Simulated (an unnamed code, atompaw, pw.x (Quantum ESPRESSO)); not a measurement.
# Equation-of-state test of one PAW (atompaw) potential (molybdenum (Mo))

- Element: molybdenum
- Generator: atompaw 4.2.0.5
- Type: PAW
- Functional: PBE
- Relativity: scalar-relativistic
- Frozen core: [Ar] 3d10 4s2
- Valence charge: 12
- Reference configuration: 4p6 4d5 5s1 5p0
- Partial waves: 5s (bound): rc 3.00 bohr; 5s channel at 0.5 Ry: rc 3.00 bohr; 4p (bound): rc 2.20 bohr; 5p (bound, empty): rc 1.74 bohr; 4d (bound): rc 3.00 bohr; 4d channel at 2.3 Ry: rc 3.00 bohr
- Local potential: bessel scheme, radius 2.25 bohr
- Core correction: smooth core density matched at 2.55 bohr
- Augmentation charge: besselshape compensation charge, radius 2.70 bohr; PAW radius 3.00 bohr; waves and projectors: custom polynom vanderbiltortho

Atomic tests: cutoffs needed: 18 Ry and 30 Ry (the cutoffs (Ry, on a coarse ladder) from which the occupation-weighted sum of valence levels, in a spherical-Bessel basis at the reference potential, stays within 10 and 1 mRy of its value at 400 Ry); ghost test: no extra level below or beside the all-electron valence levels (s, p, d, f tested) (spherical-Bessel basis up to 400 Ry, 20 bohr box); lowest eigenvalue of the overlap operator: 0.12 (s channel).

Crystal test: fcc Mo in pw.x 7.5, no spin, 14³ k-points, Fermi–Dirac smearing 0.01 Ry, cutoffs 40/400 Ry. The lattice is a test structure that the element need not adopt, and mesh and smearing are coarse.

pw.x input:

```
&control
  calculation='scf', prefix='x', pseudo_dir='./', outdir='./tmp', tstress=.true., disk_io='none'
/
&system
  ibrav=0, nat=1, ntyp=1, ecutwfc=40, ecutrho=400, nbnd=14,
  occupations='smearing', smearing='fd', degauss=0.01
/
&electrons
  conv_thr=1e-09, mixing_beta=0.4, electron_maxstep=70
/
ATOMIC_SPECIES
Mo 1.0 Mo.UPF
CELL_PARAMETERS angstrom
  0.00000000 2.00112437 2.00112437
  2.00112437 0.00000000 2.00112437
  2.00112437 2.00112437 0.00000000
ATOMIC_POSITIONS crystal
Mo 0.0000 0.0000 0.0000
K_POINTS automatic
14 14 14 0 0 0
```

```bash
pw.x < Mo.scf.in > Mo.scf.out
```

Task: How does the run end?

Result: It converges; the pressure is 9.79 GPa against 0.44 GPa from all-electron LAPW. The largest radius (3.00 bohr) exceeds half the bond length (2.67 bohr), so the spheres overlap, which is one possible source of error among others. This is a poor potential for the solid. The log shows:

```
     scf convergence threshold =      1.0E-09
     Exchange-correlation= SLA PW PBX PBC
     number of k points=   104  Fermi-Dirac smearing, width (Ry)=  0.0100
     iteration #  1     ecut=    40.00 Ry     beta= 0.40
     total energy              =    -324.66835743 Ry
     estimated scf accuracy    <       0.10610107 Ry
     iteration #  2     ecut=    40.00 Ry     beta= 0.40
     total energy              =    -324.67519942 Ry
     estimated scf accuracy    <       0.00876516 Ry
     iteration #  3     ecut=    40.00 Ry     beta= 0.40
     total energy              =    -324.67653316 Ry
     estimated scf accuracy    <       0.00034981 Ry
     iteration #  4     ecut=    40.00 Ry     beta= 0.40
     total energy              =    -324.67658132 Ry
     estimated scf accuracy    <       0.00001852 Ry
     iteration #  5     ecut=    40.00 Ry     beta= 0.40
     total energy              =    -324.67658612 Ry
     estimated scf accuracy    <       0.00000015 Ry
     iteration #  6     ecut=    40.00 Ry     beta= 0.40
     total energy              =    -324.67658623 Ry
     estimated scf accuracy    <       0.00000005 Ry
     iteration #  7     ecut=    40.00 Ry     beta= 0.40
     total energy              =    -324.67658624 Ry
     estimated scf accuracy    <          1.9E-09 Ry
     iteration #  8     ecut=    40.00 Ry     beta= 0.40
     the Fermi energy is    19.5795 ev
!    total energy              =    -324.67658624 Ry
     estimated scf accuracy    <          1.2E-11 Ry
     smearing contrib. (-TS)   =      -0.00579078 Ry
     The total energy is F=E-TS. E is the sum of the following terms:
     one-electron contribution =      -1.66256645 Ry
     hartree contribution      =       9.14459477 Ry
     xc contribution           =     -12.07189305 Ry
     ewald contribution        =     -87.29428735 Ry
     one-center paw contrib.   =    -232.78664338 Ry
     convergence has been achieved in   8 iterations
          total   stress  (Ry/bohr**3)                   (kbar)     P=       97.94
     Message from routine punch:
     Nothing written, as per user request (disk_io='none')
```

Cost: one of the runs behind this, made with atompaw, needed 9.9 s (wall time) on one thread of Intel Xeon Platinum 8259CL. Launch command: `atompaw < Mo.input > Mo.log`. The machine was shared with other jobs.
